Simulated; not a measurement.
SrCl2 (CdCl2 type) (it has left that coordination), relaxed with r2SCAN+rVV10, was run in a plane-wave code under altered settings. All numbers are computed, without spin polarisation but where a row says otherwise.

```xyz
3
Lattice="2.4567 1.4184 4.0153 -2.4567 1.4184 4.0153 0.0000 -2.8368 4.0153" Properties=species:S:1:pos:R:3 pbc="T T T"
Sr    0.0000    0.0000    0.0000
Cl    0.0000    0.0000    3.0109
Cl    0.0000    0.0000    9.0350
```

The base run's other keys:
```yaml
kpoints:
  mp_grid: { grid: [4, 4, 4] }
hamiltonian:
  xc: r2scan
scf:
  occupations: { method: fixed }
  n_extra_bands: 4
```

It takes 6 iterations with 2109 plane waves at 500 eV and 13 k points, and leaves a mean stress of +0.74 GPa. The gap over this mesh is 5.983 eV. It ran on 4 threads of Arm Neoverse N1 (shared host).

Outcomes, with energy and stress as changes against the base:

| setting | outcome | ΔF (meV/atom) | Δ mean stress (GPa) | gap on the mesh (eV) | iterations | wall time |
| --- | --- | --- | --- | --- | --- | --- |
| basis.ecutwfc: 250 | converged, warned | +59 | -0.05 | 5.989 | 6 | 1.2 s |
| hamiltonian.dispersion: rvv10 | converged | – | -0.73 | 5.867 | 6 | 5.4 s |
| kpoints.mp_grid.grid: [8, 8, 1] | converged, warned | -18.3 | -0.75 | 6.011 | 6 | 3.1 s |
| scf.occupations: methfessel_paxton 0.5 | converged | 0.0 | 0.00 | 5.983 | 5 | 2.1 s |
| scf.occupations: methfessel_paxton 0.2 | converged | 0.0 | 0.00 | 5.983 | 6 | 2.2 s |
| scf.mixing.preconditioner: none | converged | 0.0 | 0.00 | 5.983 | 6 | 2.2 s |
| scf.mixing.ndim: 1 | converged | 0.0 | 0.00 | 5.983 | 17 | 3.4 s |
| basis.ecutrho_ratio: 8 | converged | 0.0 | 0.00 | 5.983 | 6 | 3.7 s |
| hamiltonian.xc: lda (cutoff then 420 eV) | converged | – | -3.23 | 4.922 | 6 | 0.91 s |
| basis.ecutwfc: 200 | converged, warned | +359 | -0.23 | 5.975 | 6 | 0.98 s |
| scf.occupations: fermi_dirac 0.2 | converged | 0.0 | 0.00 | 5.983 | 6 | 2.2 s |
| scf.mixing.preconditioner: resta | converged | 0.0 | 0.00 | 5.983 | 6 | 2.2 s |
| crystal.symmetry.detect: false | converged | 0.0 | 0.00 | 5.983 | 6 | 6.5 s |
| scf.max_iter: 2 | not converged | – | – | – | 2 | 1.4 s |

A dash marks a value that wasn't obtained or can't be compared. Stress is positive in compression. Its mean hides that meshes of lower symmetry stress the axes unequally. The base took 2.2 s.

- basis.ecutwfc: 250. 749 plane waves in place of 2109. The free energy moves by +59 meV an atom, the mean stress by -0.05 GPa and the gap on the mesh by +0.006 eV (to 5.989). The basis is too small: these are errors of the cutoff. Warned: cutoff below recommended.
- hamiltonian.dispersion: rvv10. The mean stress moves by -0.73 GPa and the gap on the mesh by -0.117 eV (to 5.867).
- kpoints.mp_grid.grid: [8, 8, 1]. The free energy moves by -18.3 meV an atom, the mean stress by -0.75 GPa (single components by up to 1.8) and the gap on the mesh by +0.028 eV (to 6.011). The mesh breaks the crystal's symmetry, so the stress, and any force that symmetry no longer fixes, lose it too. The mesh is too coarse. Warned: symmetry narrowed by mesh.
- hamiltonian.xc: lda. The cutoff follows the functional, from 500 to 420 eV. The mean stress moves by -3.23 GPa and the gap on the mesh by -1.061 eV (to 4.922). It's another functional on the same cell, so totals aren't comparable.
- basis.ecutwfc: 200. 537 plane waves in place of 2109. The free energy moves by +359 meV an atom, the mean stress by -0.23 GPa and the gap on the mesh by -0.009 eV (to 5.975). The basis is too small: these are errors of the cutoff. Warned: cutoff below recommended.
- scf.max_iter: 2. The run did not converge. It stopped after 2 iterations; the base needs 6. Nothing that it printed is a property of the solid. Error: did not converge after 2 iterations: dr2 = 1.62e-3 (threshold 1.00e-7), under the density mixer `msr1`, which `scf.mixing.algorithm: auto` chose by the deck's other keys (type `scf.mixing.algorithm: msr1` to keep it) […]

Within 1 meV an atom, 0.1 GPa and 0.005 eV of the base stay: scf.occupations: methfessel_paxton 0.5; scf.occupations: methfessel_paxton 0.2; scf.mixing.preconditioner: none; scf.mixing.ndim: 1; basis.ecutrho_ratio: 8; scf.occupations: fermi_dirac 0.2; scf.mixing.preconditioner: resta; crystal.symmetry.detect: false.
